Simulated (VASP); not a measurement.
ZrBr3, 4 atoms in the cell. It takes space group P-3m1 (No. 164, trigonal). The conventional cell has a = 4.783 Å, b = 4.783 Å, c = 6.681 Å, α = 90.00°, β = 90.00°, γ = 120.00°. Around Zr (site symmetry -3m) lie 6 Br at 2.77 Å. Around Br (site symmetry 3m) lie 3 Zr at 2.77 Å and 3 Br at 2.81 Å. Br (site symmetry -3m) has 2 Zr at 3.34 Å as nearest neighbours. The cell was built by a generator and needn't be a form met in nature.

```yaml
Program: VASP 6.6.1
Task: relaxation of cell and atoms
Functional: PBE
Potentials_or_basis: VASP PAW PBE potentials, release 64 (Zr_sv, Br)
Cutoff: 520 eV
k_mesh: 4 × 4 × 3
Occupations: gaussian, width 0.15 eV
Spin: no spin polarisation
Further_INCAR_settings: PREC = Normal; ALGO = Fast; EDIFF = 0.0001; IBRION = 2; EDIFFG = -0.08; NSW = 24; ISIF = 3
```

Potentials or basis: VASP PAW PBE potentials, release 64 (Zr_sv, Br).

Command:

```bash
$ cat potpaw_PBE.64/Zr_sv/POTCAR potpaw_PBE.64/Br/POTCAR > POTCAR
$ mpirun -np 1 vasp_std > vasp.out
```

Hardware: 1 thread of Intel(R) Xeon(R) Platinum 8259CL CPU @ 2.50GHz (Skylake/Cascade Lake), on a shared host.

**Question.** How long does it take, and how much memory?

**Answer.** It took 2.1 min on 1 thread of Intel(R) Xeon(R) Platinum 8259CL CPU @ 2.50GHz (Skylake/Cascade Lake) (shared host), peak memory 0.19 GiB. Counts: scf iterations 85, k points 9, ion steps 12.
